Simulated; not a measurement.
Trial structure of Hf3Ti2N5, not yet relaxed:

```
Hf Ti N
1.0
    -1.69963    1.69963   12.01820
     1.69963   -1.69963   12.01820
     1.69963    1.69963  -12.01820
Hf Ti N
3 2 5
Direct
  0.00000 0.00000 0.00000
  0.60000 0.60000 0.00000
  0.40000 0.40000 0.00000
  0.20000 0.20000 0.00000
  0.80000 0.80000 0.00000
  0.10000 0.10000 0.00000
  0.70000 0.70000 0.00000
  0.30000 0.30000 0.00000
  0.90000 0.90000 0.00000
  0.50000 0.50000 0.00000
```

Level of theory: DFT PBE, scalar-relativistic, plane waves, PAW. Plane waves to 420 eV, a k mesh through Γ of 8×8×8 on the computed 10-atom cell and Gaussian smearing (0.10 eV); collinear spin from starting moments 0.0 0.0 0.0 1.0 1.0 0.0 0.0 0.0 0.0 0.0 μB.

Energies over the elements count from the elements' standard structures at the same level (N₂ as a molecule), with no fitted energy shifts.

Question: What does a single point on this coarse mesh give?

Answer: The pressure is -36.7 GPa (the mean over three directions, positive in compression), the largest force is 0.82 eV/Å, and the energy is −1.21 eV/atom against the elements. The shortest distance is 2.40 Å.

Question: How much does it gain on relaxing, and where does it end?

Answer: Relaxing gains about 0.44 eV/atom (the start's value is from the coarse mesh, so the gain is rough) in 12 ionic steps and ends at −1.65 eV/atom on the finer mesh. The symmetry stays I4/mmm (No. 139). The volume per atom shrinks by 20.6 %, from 13.9 to 11.0 Å³. The shortest distance goes from 2.40 Å (Hf–N and Ti–N) to 2.05 Å (Ti–N). Conventional cell: a = 3.149 Å, c = 22.224 Å. Hf on a site of symmetry 4/mmm is surrounded by 6 N at 2.23–2.30 Å and 12 Hf at 3.15–3.23 Å; Ti is surrounded by 1 N at 2.05 Å, 5 N at 2.23–2.26 Å, 8 Ti at 2.99–3.15 Å and 4 Hf at 3.14 Å; N on a site of symmetry 4mm is surrounded by 5 Hf at 2.23–2.30 Å and 1 Ti at 2.26 Å; 3 more sites not described.

The last run used a 16×16×16 mesh for its 10-atom cell and Gaussian smearing of 0.10 eV. These runs have no spin–orbit coupling, which can matter for Hf. The relaxation can't lower the symmetry of the start. Symmetry constrained the relaxation, so the result can be a saddle point.

Wall times with 10 atoms in the input, where recorded: PBE single point, 89 s; PBE cell relaxation (2 runs), 6.6 to 12 min each. They ran on 4 threads of Intel Xeon at 2.5 GHz (Skylake/Cascade Lake). Launch command: `dft run input.yaml --threads 4 --pin off --max-ram 8192MiB --backend cpu --events-out ev --progress --plain --runs-dir out`. This isn't a like-for-like benchmark. The hosts were shared, so the times are rough. The program was a development build.
